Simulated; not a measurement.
Level of theory: DFT PBE, scalar-relativistic, plane waves, PAW. All cells share a 420 eV cutoff and Γ-centred k meshes spaced at most about 0.3 Å⁻¹ (about 0.25 or finer for metals, 2π included). No spin polarisation.

Each guess is relaxed in cell and atoms at zero pressure, on a coarse mesh first where it starts far from rest and then on a converged one. The steps can't lower the symmetry of the start, but it can rise. Energies are static (0 K, no zero-point motion).

Two unrelaxed guesses for Li2GeBr6:

A.

```xyz
9
Lattice="0.0000 4.8434 4.8434 4.8434 0.0000 4.8434 4.8434 4.8434 0.0000" Properties=species:S:1:pos:R:3 pbc="T T T"
Li    2.4217    2.4217    2.4217
Li    7.2650    7.2650    7.2650
Ge    0.0000    0.0000    0.0000
Br    2.2299    4.8434    4.8434
Br    4.8434    2.2299    4.8434
Br    7.4568    4.8434    4.8434
Br    4.8434    7.4568    4.8434
Br    4.8434    4.8434    2.2299
Br    4.8434    4.8434    7.4568
```

B.

```xyz
9
Lattice="6.3338 0.0000 0.0000 -3.1669 5.4852 0.0000 0.0000 0.0000 3.9493" Properties=species:S:1:pos:R:3 pbc="T T T"
Li    3.1669    1.8284    0.0000
Li    0.0000    3.6568    0.0000
Ge    0.0000    0.0000    0.0000
Br   -1.0556    1.8284    1.9747
Br    2.1113    3.6568    1.9747
Br    2.1112    0.0000    1.9747
Br    1.0556    1.8284    1.9747
Br   -2.1113    3.6568    1.9747
Br    4.2225    0.0000    1.9747
```

Question: Where do they end, and which end is lower?

Answer: A ends lower, by 0.56 eV/atom. A: Fm-3m at 25.2 Å³/atom → Fm-3m at 30.2 Å³/atom; B: P6/mmm at 15.2 Å³/atom → P6/mmm at 28.0 Å³/atom. Counting Br atoms around Ge and Li (those within 1.25 times the shortest such distance or 1.15 times the sum of covalent radii; the shortest distance is added where it is long for a bond), the end of A has Li 12 from 3.6 Å, Ge 6 and the end of B has Li 12 from 3.5 Å, Ge 12 from 3.5 Å. End of A. Conventional cell: a = 10.278 Å. Li has 12 Br at 3.63 Å (long contacts); Ge has 6 Br at 2.50 Å; around Br lie 1 Ge at 2.50 Å, 8 Br at 3.53–3.73 Å and 4 Li at 3.63 Å. End of B. Conventional cell: a = 8.946 Å, c = 3.640 Å. Li has 12 Br at 3.47 Å and 2 Li at 3.64 Å; Ge has 12 Br at 3.54 Å and 2 Ge at 3.64 Å (long contacts); Br is surrounded by 3 Br at 2.87–3.04 Å, 4 Li at 3.47 Å, 2 Ge at 3.54 Å and 2 Br at 3.64 Å.

Ends held by symmetry can be saddle points. No dispersion correction is applied, so the spacing and binding between layers, chains or molecules are poorly described (Fm-3m), and this can change margins and order among such cells.
